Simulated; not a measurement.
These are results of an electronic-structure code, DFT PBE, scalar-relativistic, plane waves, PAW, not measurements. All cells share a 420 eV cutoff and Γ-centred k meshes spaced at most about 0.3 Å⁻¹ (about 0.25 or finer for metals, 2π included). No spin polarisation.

These are static total energies at zero pressure.

Two relaxed structures of Cd₃SO₂:

A. Space group Cmc2_1 (No. 36), orthorhombic, a = 11.541 Å, b = 6.600 Å, c = 6.116 Å. Cd on a site of symmetry 1 is surrounded by 3 O at 2.22–2.23 Å and 1 S at 2.56 Å; Cd on a site of symmetry m has 2 O at 2.22 Å and 2 S at 2.57–2.58 Å; around S lie 4 Cd at 2.56–2.58 Å; O is surrounded by 4 Cd at 2.22–2.23 Å.

B. Space group Immm (No. 71), orthorhombic, a = 3.515 Å, b = 5.098 Å, c = 10.633 Å. Around Cd on a site of symmetry mm2 lie 2 O at 2.32 Å, 2 O at 2.56 Å and 2 S at 2.68 Å; Cd on a site of symmetry mmm is surrounded by 4 O at 2.50 Å and 2 S at 2.55 Å; around S lie 6 Cd at 2.55–2.68 Å; O has 2 Cd at 2.32 Å and 4 Cd at 2.50–2.56 Å.

Question: Which would you expect to be lower, and how large is the difference?

Answer: A is lower, by 102 meV/atom. A has S and O ordered on wurtzite sites, space group Cmc2_1 (No. 36), 19.4 Å³/atom and a gap of 0.27 eV on its mesh; B has S and O ordered on rock salt sites, space group Immm (No. 71), 15.9 Å³/atom and no gap. Counting O or S atoms around Cd (for each partner element, those within 1.25 times its shortest distance or 1.15 times the sum of covalent radii, where it is the nearest in units of that sum or under 1.3; a plus sign parts groups by distance over the sum of covalent radii; a slash parts the counts of unlike sites), A has Cd 4 and B has Cd 2+4/6. The lower one is the more open, so pressure narrows the difference. Both come from invented guesses.

Kohn–Sham gaps at this level usually fall short of measured ones. The zero gap of Immm may come from the functional, which often closes small gaps. Cells relaxed within their symmetry can be saddle points.
